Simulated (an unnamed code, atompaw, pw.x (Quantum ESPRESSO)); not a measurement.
**Equation-of-state test of one PAW (atompaw) potential (Cl (Z = 17))**

Cl, PAW, made with atompaw 4.2.0.5 (PBE, scalar-relativistic). Core [Ne], reference 3s2 3p5. Waves: 3s (bound): rc 1.45 bohr; 3s channel at 0.7 Ry: rc 1.05 bohr; 3p (bound): rc 1.45 bohr; 3p channel at -0.05 Ry: rc 1.45 bohr. Local part: bessel scheme, radius 1.30 bohr. Core correction: smooth core density matched at 1.00 bohr. Augmentation charge: sinc compensation charge, radius 1.35 bohr; PAW radius 1.45 bohr; waves and projectors: custom rrkj vanderbiltortho.

Crystal test: fcc Cl in pw.x 7.5, no spin, 13³ k-points, Fermi–Dirac smearing 0.01 Ry, cutoffs 50/500 Ry. The lattice is a test structure that the element need not adopt, and mesh and smearing are coarse.

pw.x input:

```
&control
  calculation='scf', prefix='x', pseudo_dir='./', outdir='./tmp', tstress=.true., disk_io='none'
/
&system
  ibrav=0, nat=1, ntyp=1, ecutwfc=50, ecutrho=500, nbnd=11,
  occupations='smearing', smearing='fd', degauss=0.01
/
&electrons
  conv_thr=1e-09, mixing_beta=0.4, electron_maxstep=70
/
ATOMIC_SPECIES
Cl 1.0 Cl.UPF
CELL_PARAMETERS angstrom
  0.00000000 2.21610089 2.21610089
  2.21610089 0.00000000 2.21610089
  2.21610089 2.21610089 0.00000000
ATOMIC_POSITIONS crystal
Cl 0.0000 0.0000 0.0000
K_POINTS automatic
13 13 13 0 0 0
```

```bash
pw.x < Cl.scf.in > Cl.scf.out
```

Task: How does the run end?

Result: It converges; the pressure is 0.93 GPa against -0.06 GPa from all-electron LAPW. This is a poor potential for the solid. The log shows:

```
     iteration #  1     ecut=    50.00 Ry     beta= 0.40
     c_bands:  1 eigenvalues not converged
     c_bands:  1 eigenvalues not converged
     negative rho (up, down):  7.695E-03 0.000E+00
     total energy              =     -79.26747719 Ry
     estimated scf accuracy    <       0.00009780 Ry
     iteration #  2     ecut=    50.00 Ry     beta= 0.40
     negative rho (up, down):  7.648E-03 0.000E+00
     total energy              =     -79.26747627 Ry
     estimated scf accuracy    <       0.00002341 Ry
     iteration #  3     ecut=    50.00 Ry     beta= 0.40
     negative rho (up, down):  7.625E-03 0.000E+00
     total energy              =     -79.26748012 Ry
     estimated scf accuracy    <       0.00000069 Ry
     iteration #  4     ecut=    50.00 Ry     beta= 0.40
     negative rho (up, down):  7.632E-03 0.000E+00
     total energy              =     -79.26748234 Ry
     estimated scf accuracy    <       0.00000004 Ry
     iteration #  5     ecut=    50.00 Ry     beta= 0.40
     negative rho (up, down):  7.571E-03 0.000E+00
     total energy              =     -79.26748217 Ry
     estimated scf accuracy    <       0.00000005 Ry
     iteration #  6     ecut=    50.00 Ry     beta= 0.40
     negative rho (up, down):  7.571E-03 0.000E+00
     the Fermi energy is     2.8506 ev
!    total energy              =     -79.26748219 Ry
     estimated scf accuracy    <          4.9E-11 Ry
     smearing contrib. (-TS)   =      -0.00835788 Ry
     The total energy is F=E-TS. E is the sum of the following terms:
     one-electron contribution =       0.07536032 Ry
     hartree contribution      =       3.57293910 Ry
     xc contribution           =      -7.52480559 Ry
     ewald contribution        =     -26.82279093 Ry
     one-center paw contrib.   =     -48.55982721 Ry
     convergence has been achieved in   6 iterations
     negative rho (up, down):  7.571E-03 0.000E+00
          total   stress  (Ry/bohr**3)                   (kbar)     P=        9.27
     Message from routine punch:
     Nothing written, as per user request (disk_io='none')
```

Cost: one of the runs behind this, made with atompaw, took 0.73 s (wall time) on one thread of Intel Xeon 6975P-C. Launch command: `atompaw < Cl.input > Cl.log`. The host was shared with other jobs.
